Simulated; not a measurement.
# Al$_{4}$Ni$_{3}$Pd: computed properties

These are results of DFT PBE, scalar-relativistic, plane waves, PAW, not measurements.

Cutoff 420 eV; k points 6×6×12 on the computed 8-atom cell (Γ-centred); Gaussian smearing, width 0.10 eV; no spin polarisation.

The structure is relaxed at this level of theory with its symmetry kept, and needn't be the ground state of this composition.

```yaml
crystal:
  lattice:
    - [5.88465, 0.00000, 0.00000]
    - [0.00000, 5.88465, 0.00000]
    - [0.00000, 0.00000, 2.94624]
  atoms:
    - { symbol: Al, position: [0.25930, 0.74070, 0.00000] }
    - { symbol: Al, position: [0.25930, 0.25930, 0.00000] }
    - { symbol: Al, position: [0.74070, 0.74070, 0.00000] }
    - { symbol: Al, position: [0.74070, 0.25930, 0.00000] }
    - { symbol: Ni, position: [0.50000, 0.00000, 0.50000] }
    - { symbol: Ni, position: [0.50000, 0.50000, 0.50000] }
    - { symbol: Ni, position: [0.00000, 0.50000, 0.50000] }
    - { symbol: Pd, position: [0.00000, 0.00000, 0.50000] }
```

(1) Formation energy from the elements' standard states (uncorrected)?

(2) Kohn–Sham band gap?

(3) Density of states at the Fermi level?

(4) Orbital (Löwdin) character within 0.5 eV of the Fermi level?

(5) Bader charge by site (e)?

Spin polarisation was left out, and a magnetic state may lie lower.

## Answers

(1) -0.689 eV/atom.

(2) none (metal).

(3) 3.3 states/eV per cell.

(4) Ni 3d 50 %, Al 3p 31 %, unprojected 5 %.

(5) Al (4 in the cell) 1.64, Ni (2 in the cell) -1.43, Ni (1 in the cell) -1.85, Pd (1 in the cell) -1.84.

The cell was found from a structure generator's guess, not taken from experiment. Löwdin shares on free-atom orbitals overweight diffuse shells.

Wall time of the runs with 8 atoms in the input, where recorded: PBE cell relaxation, 23 s; PBE single point, 36 s. They ran on 4 threads of Arm Neoverse V1. Launch command: `dft run input.yaml --threads 4 --pin off --max-ram 8192MiB --backend cpu --events-out ev --progress --plain --runs-dir out`. This isn't a like-for-like benchmark. The hosts were shared, so the times are rough. The program was a development build.
